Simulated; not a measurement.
input.yaml

```yaml
crystal:
  lattice:
    - [3.0437414094, 0.0, 0.0]
    - [-1.5218707047, 2.6359573831, 0.0]
    - [0.0, 0.0, 9.9804663355]
  atoms:
    - { symbol: Ge, position: [0.0, 1.0, 1.0] }
    - { symbol: Ge, position: [0.0, 1.0, 0.5] }
    - { symbol: Ge, position: [0.3333333333, 0.6666666667, 0.25] }
    - { symbol: Ge, position: [0.6666666667, 0.3333333333, 0.75] }
hamiltonian:
  xc: rpbe
  pseudopotentials:
    kind: paw
    paw:
      Ge: "pseudopotentials/Ge.paw"
basis:
  ecutwfc: 420
  fft_grid_basis: typed
kpoints:
  mp_grid: { grid: [16, 16, 5], shift: [0, 0, 0] }
magnetization:
  spin_polarized: false
scf:
  occupations: { method: fermi_dirac, width: 0.1 }
```

and its output:

```
Engine: dft, aarch64-unknown-linux-gnu
Pseudopotentials: kind: paw
Pseudopotential: Ge, paw, valence charge 14, recommended cutoff 420 eV (normal) 
Functional definition: RPBE
  parameter kappa = 0.804
  parameter beta = 0.06672455060314922
  exchange = rpbe_x(kappa = kappa, mu = beta*pi^2/3)
  correlation = pbe_c(beta = beta)
Crystal: 4 atoms, lattice volume = 80.075 Å³
Basis set: ecut = 420 eV, 1557 PW (Γ)
Bands: 32, of which v1, the nominal top of the filled ones, is band 28 counted from 1 (27 counted from 0)
Symmetry: 24 space group operations
Space group: P63/mmc (ITA 194), of the structure as read, at distance tolerance 4.3e-5 Å
k-points: 90 of 1280
Non-local potential: Ge, projectors of the file, l = 0: 2, l = 1: 2, l = 2: 3, l = 3: 1
PAW form: soft (Blöchl's): semilocal exchange-correlation on the pseudo side does not see the compensation charge
PAW frozen core: Ge, regenerated for the run's functional, and the local potential with it (the file was generated under x = pbe(κ = 0.804, μ = 0.2195149727645171), c = pbe(β = 0.06672455060314922))
PAW one-centre angular grid: Ge, 590 points (default); XC on 64 Gauss nodes
Initial density: superposition of atomic densities (neutral atoms: chi_scale 0, normalization atom), corrected by the library's trained network
Initial wavefunctions: pseudopotential atomic-orbital guess
Functional: x = rpbe, c = pbe(β = 0.06672455060314922)
SCF iter   1: F=—  HF=-17201.448051 eV  |F-HF|=—  |Δ(HF+E_count)|=         —  Δρ=2.84e-3  dr2=3.23e-3  ethr=1.77e-3  ⟨swp⟩=5.6  Hψ=22126  notcnv=0  defer=5
automatic band count: the SCF goes on with 36 bands, as 32 were too few: the levels above may hold too much charge
SCF iter   2: F=—  HF=-17201.445793 eV  |F-HF|=—  |Δ(HF+E_count)|=   2.26e-3  Δρ=1.27e-3  dr2=1.38e-3  ethr=5.77e-6  ⟨swp⟩=2.0  Hψ=5938  notcnv=0  defer=5
SCF iter   3: F=—  HF=-17201.445674 eV  |F-HF|=—  |Δ(HF+E_count)|=   1.19e-4  Δρ=8.21e-4  dr2=5.61e-4  ethr=2.47e-6  ⟨swp⟩=1.0  Hψ=3129  notcnv=0  defer=5
SCF iter   4: F=—  HF=-17201.445595 eV  |F-HF|=—  |Δ(HF+E_count)|=   7.92e-5  Δρ=7.84e-5  dr2=2.98e-6  ethr=1.00e-6  ⟨swp⟩=2.0  Hψ=3654  notcnv=0  defer=5
SCF iter   5: F=—  HF=-17201.445597 eV  |F-HF|=—  |Δ(HF+E_count)|=   2.94e-6  Δρ=2.09e-5  dr2=3.23e-7  ethr=5.32e-9  ⟨swp⟩=2.0  Hψ=5661  notcnv=0  defer=5
SCF iter   6: F=-17201.445597 eV  HF=-17201.445597 eV  |F-HF|=7.15e-8  |Δ(HF+E_count)|=   8.74e-8  Δρ=6.09e-6  dr2=2.09e-8  ethr=1.79e-10  ⟨swp⟩=3.0  Hψ=6624  notcnv=0
SCF 1 converged in 6 iterations: F = -17201.445597 eV  dr2 = 2.09e-8
SCF converged after 6 iterations
Free energy (F): -17201.445597 eV
Harris-Foulkes:  -17201.445597 eV  (|F-HF|=7.15e-8)
Internal energy: -17201.373835 eV  (E = F + TS)
E sigma→0 (E₀):  -17201.409716 eV
Entropy (-TS):   -0.071762 eV (-17.940 meV/atom)
Fermi energy:    10.388071 eV
--- Per-component energies (eV) ---
  E_band       = -490.775575
  E_kinetic    = 436.576790
  E_local      = -8694.051911  (includes V_loc(G=0)·N_el)
  E_nonlocal   = 1656.585334
  E_hartree    = 3790.204717
  E_xc         = -301.005900
  E_vxc        = -255.174676  (∫ρ·V_xc dr)
  E_paw        = -8084.744772  (= ΣΔE_a)
  E_vpaw       = -1215.123866  (= ΣTr[D̂ρ^β])
  E_aug_tail   = 0.001307  (compensation charges beyond the density's cutoff)
  E_ewald      = -6004.211773
  E_core_change = -0.727626  (= ΣΔE_core)
  E_smearing   = -0.071762  (= −TS)
  E_closure    = -0.000000  (closes the sum)
  Σ components = -17201.445597   (vs F -17201.445597, Δ=0.00e0)
```

Time and hardware: the run behind this (4 atoms in its input) took 5.4 s of wall time on 2 threads of Arm Neoverse V2. The host was shared, and the program was a development build.
